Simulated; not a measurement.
Level of theory: DFT PBE, scalar-relativistic, plane waves, PAW. All cells share a 420 eV cutoff and Γ-centred k meshes spaced at most about 0.3 Å⁻¹ (about 0.25 or finer for metals, 2π included). No spin polarisation.

Temperature and zero-point effects are left out.

Question: Which of these relaxed structures of Si2As is the lowest in energy?
A.

Space group R-3m:H (No. 166). a = 3.661 Å, b = 3.661 Å, c = 15.777 Å, α = 90.00°, β = 90.00°, γ = 120.00°
```tsv
atom	site	symmetry	x	y	z
Si	6c	3m	0.6667	0.3333	0.7593
As	3a	-3m	0.0000	0.0000	0.0000
```

B.

Space group P6_3/mmc (No. 194). a = 4.695 Å, b = 4.695 Å, c = 5.259 Å, α = 90.00°, β = 90.00°, γ = 120.00°
```tsv
atom	site	symmetry	x	y	z
Si	2a	-3m.	0.0000	0.0000	0.0000
Si	2d	-6m2	0.6667	0.3333	0.2500
As	2c	-6m2	0.3333	0.6667	0.2500
```

C.

Space group P6/mmm (No. 191). a = 4.131 Å, b = 4.131 Å, c = 3.498 Å, α = 90.00°, β = 90.00°, γ = 120.00°
```csv
atom,site,symmetry,x,y,z
Si,2d,-6m2,0.3333,0.6667,0.5000
As,1a,6/mmm,0.0000,0.0000,0.0000
```

Answer: A. The next of these, C, lies 15 meV/atom higher. Forms: A R-3m; C AlB2 type, P6/mmm; B Ni2In type, P6_3/mmc. Counting As atoms around Si (those within 1.25 times the shortest such distance or 1.15 times the sum of covalent radii, 1.27 where that leaves under three; the shortest distance is added where it exceeds 1.18 times the sum of covalent radii; a slash parts the counts of unlike sites): A has Si 3; C has Si 6 from 3.0 Å; B has Si 5/6 from 3.0 Å. A holds Si–Si pairs (shortest 2.34 Å); C holds Si–Si nets (shortest 2.39 Å) (bonds between like non-metal atoms; other contacts aren't counted). All come from invented guesses. The lowest form computed isn't among them: it has space group I4_1/amd (No. 141), 17.0 Å³/atom and lies 250 meV/atom below the best shown. Even the lowest of the cells shown lies +0.50 eV/atom against the elements.

For metals, differences of a few meV/atom aren't resolved. In R-3m, P6/mmm an odd number of electrons in the primitive cell allows no gap without spin; a larger cell or a magnetic state could open one. Cells relaxed within their symmetry can be saddle points. Some types were kept out of the candidates beforehand, so the set may lack a known form.
